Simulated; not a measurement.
Equation of state of rhenium, omega (AlB2-type)

The calculation used DFT, RPBE, plane waves (420 eV) with PAW, scalar-relativistic. (PAW data from PBE, frozen cores regenerated.)

The cell is scaled uniformly from the relaxed one, with fractional coordinates and shape fixed. Energies are extrapolated to zero smearing, pressures are those at the given smearing. Magnetic state: spin not included.

```csv
V (Å³/atom),E − E₀ (meV/atom),P (GPa)
13.523,290.2,56.92
14.138,118.6,33.70
14.753,27.1,15.03
15.367,-0.1,0.02
15.982,24.5,-12.04
16.597,90.7,-21.71
17.211,190.1,-29.43
```

Question: Fit a third-order Birch-Murnaghan equation.

Answer: V₀ = 15.36 Å³/atom, B₀ = 336 GPa, B₀′ = 4.4.

Time and hardware: 7 timed runs behind this (RPBE equation of state) took 2.1 to 3.5 s of wall time each (median 2.7 s), on 2 threads of Intel Xeon Platinum 8559C (Emerald Rapids). Shared hosts; development build.
